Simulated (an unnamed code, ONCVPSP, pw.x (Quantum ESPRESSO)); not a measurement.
**Equation-of-state test of one ONCV potential (Ni)**

```
Element                 : nickel
Generator               : ONCVPSP 4.0.1.1 (patched build)
Type                    : optimised norm-conserving Vanderbilt (ONCV)
Functional              : PBE
Relativity              : scalar-relativistic
Frozen core             : [Ar]
Valence charge          : 10
Reference configuration : 3d8 4s2
Partial waves           : 4s: rc 2.20 bohr, ncon 3, nbas 6, qcut 3.5 1/bohr, 2 projectors, debl 3.8 Ha; p scattering state at 0.14 Ha: rc 2.30 bohr, ncon 4, nbas 7, qcut 3.5 1/bohr, 2 projectors, debl 2.6 Ha; 3d: rc 1.55 bohr, ncon 4, nbas 8, qcut 9.5 1/bohr, 3 projectors, debl 3.9 Ha
Local potential         : polynomial inside 1.00 bohr (lpopt 5, dvloc0 3 Ha)
Core correction         : none
```

In the p channel the program set the typed energies aside and used 0.050, 2.650 Ha.

Atomic tests: cutoffs needed: 39 Ha and 43 Ha (the cutoffs (Ha) at which the residual kinetic energy of the hardest occupied pseudo-wave falls to 1 and 0.1 mHa per electron); ghost test: no bound ghost flagged; GHOST(+) flagged for s at 31.7 eV, p at 109.7 eV; largest excitation error: +170 meV (all-electron minus pseudo) for 3d7 4s0, out of 4 test configurations.

Crystal test: bcc Ni in pw.x 7.5, no spin, 16³ k-points, Fermi–Dirac smearing 0.01 Ry, cutoffs 100/400 Ry. The reference is all-electron LAPW (unnamed code) with the same functional, mesh and smearing; V0 and B0 come from Birch–Murnaghan fits to the pressures at five volumes. Errors are pseudo minus all-electron; Δ is the rms difference of the E(V) curves that follow from these fits, minima aligned, over ±6 % about the mean V0. Mesh and smearing are coarse, so the numbers serve the comparison and aren't converged zero-temperature values; the lattice is a test structure that the element need not adopt. Spin polarisation and strong correlation are left out, which matters for this element.

All-electron: a0 = 2.798 Å (V0 = 10.96 Å³/atom), B0 = 193.3 GPa.

How far does the potential miss the all-electron equation of state?

mean pressure error (GPa): -0.83; a0 (Å): 2.794; a0 error (%): -0.14; B0 error (%): +1.5; Δ (meV/atom): 2.0. The generator flags a localised state at positive energy (s at 32 eV).

```csv
V (Å³/atom),P all-electron (GPa),P pseudo (GPa)
10.434,10.64,9.74
10.708,4.67,3.80
10.983,-0.48,-1.30
11.258,-4.92,-5.73
11.532,-8.74,-9.50
```

At the middle volume, how do free energy and pressure move when the wave cutoff is lowered (ecutrho kept at four times it)?

```json
{"cutoff (Ry)": "45", "shift of F (meV/atom)": "+32070.1", "shift of P (GPa)": "-1465.27"}
{"cutoff (Ry)": "60", "shift of F (meV/atom)": "+4970.7", "shift of P (GPa)": "-425.63"}
{"cutoff (Ry)": "80", "shift of F (meV/atom)": "+101.6", "shift of P (GPa)": "-21.07"}
```

The run at the middle volume (145 k-points, 10 iterations) took about 58 s on one core of a shared host (Neoverse-N1, 64 threads, 124 GiB, load 62).
